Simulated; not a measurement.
Method: DFT PBE, scalar-relativistic, plane waves, PAW. All cells share a 420 eV cutoff and Γ-centred k meshes spaced about 0.3 Å⁻¹ or finer (0.25 for metals, 2π included). No spin polarisation.

Temperature and zero-point effects are left out.

Compare these two cells of SrIn₂Te₂S₂, each relaxed at this level.

A.

```yaml
crystal:
  lattice:
    - [-3.02335, 3.02335, 5.40164]
    - [3.02335, -3.02335, 5.40164]
    - [3.02335, 3.02335, -5.40164]
  atoms:
    - { symbol: Sr, position: [0.00000, 0.00000, 0.00000] }
    - { symbol: In, position: [0.25000, 0.75000, 0.50000] }
    - { symbol: In, position: [0.75000, 0.25000, 0.50000] }
    - { symbol: Te, position: [0.30640, 0.30640, 0.00000] }
    - { symbol: Te, position: [0.69360, 0.69360, 0.00000] }
    - { symbol: S, position: [0.50000, 0.00000, 0.50000] }
    - { symbol: S, position: [0.00000, 0.50000, 0.50000] }
```

B.

```yaml
crystal:
  lattice:
    - [5.07180, 0.00000, 0.00000]
    - [0.00000, 3.63366, 5.61468]
    - [0.00000, -3.63366, 5.61468]
  atoms:
    - { symbol: Sr, position: [0.00000, 0.79119, 0.79119] }
    - { symbol: In, position: [0.00000, 0.15957, 0.15957] }
    - { symbol: In, position: [0.50000, 0.38346, 0.38346] }
    - { symbol: Te, position: [0.00000, 0.50199, 0.50199] }
    - { symbol: Te, position: [0.50000, 0.98971, 0.98971] }
    - { symbol: S, position: [0.50000, 0.97556, 0.50718] }
    - { symbol: S, position: [0.50000, 0.50718, 0.97556] }
```

Task: Which form is favoured at zero pressure, and by what margin per atom?

Result: A is lower, by 65 meV/atom. A has space group I4/mmm (No. 139), 28.2 Å³/atom and no gap on its mesh; B has space group Amm2 (No. 38), 29.6 Å³/atom and no gap. Counting S or Te atoms around In and Sr (for each partner element, those within 1.25 times its shortest distance or 1.15 times the sum of covalent radii, where it is the nearest in units of that sum or under 1.3; a plus sign parts groups by distance over the sum of covalent radii; a slash parts the counts of unlike sites), A has Sr 6, In 6 and B has Sr 7, In 2+1/4. The denser one is the lower, and pressure would at first widen the difference. In A, Sr is surrounded by 4 S at 3.02 Å and 2 Te at 3.31 Å; around In lie 2 S at 2.70 Å and 4 Te at 3.08 Å; around Te lie 4 In at 3.08 Å, 1 Sr at 3.31 Å and 4 S at 3.68 Å; S is surrounded by 2 In at 2.70 Å, 2 Sr at 3.02 Å and 4 Te at 3.68 Å. In B, Sr has 4 S at 3.10 Å, 3 Te at 3.25–3.38 Å and 3 In at 3.92–4.14 Å; In on its first site has 2 Te at 3.17 Å, 4 S at 3.32 Å, 2 In at 3.57 Å, 1 Te at 3.85 Å, 3 Sr at 3.92–4.14 Å and 2 Te at 4.04 Å; Te on its first site is surrounded by 2 In at 2.86 Å, 1 Sr at 3.25 Å, 1 In at 3.85 Å and 2 In at 4.04 Å; S has 1 In at 2.51 Å, 2 Sr at 3.10 Å, 2 Te at 3.27–3.42 Å, 2 In at 3.32 Å and 1 S at 3.40 Å; 2 more sites not described. Both come from trial cells of a structure search, whose lowest cell (C2, 33.8 Å³/atom) lies 188 meV/atom below the lower of the two.

Spin–orbit coupling, which can matter for Te, is left out. Cells relaxed within their symmetry can be saddle points. Some types were kept out of the candidates beforehand, so the set may lack a known form.

Time and hardware: 3 of the runs behind this (PBE cell relaxation; inputs of 7 atoms) needed 1.8 to 7 min of wall time each, on one thread of Arm Neoverse V2. Launch command: `dft run input.yaml --threads 1 --pin off --max-ram 2560MiB --backend cpu --events-out ev --progress --plain --runs-dir out`. The hosts were shared, and the program was a development build.
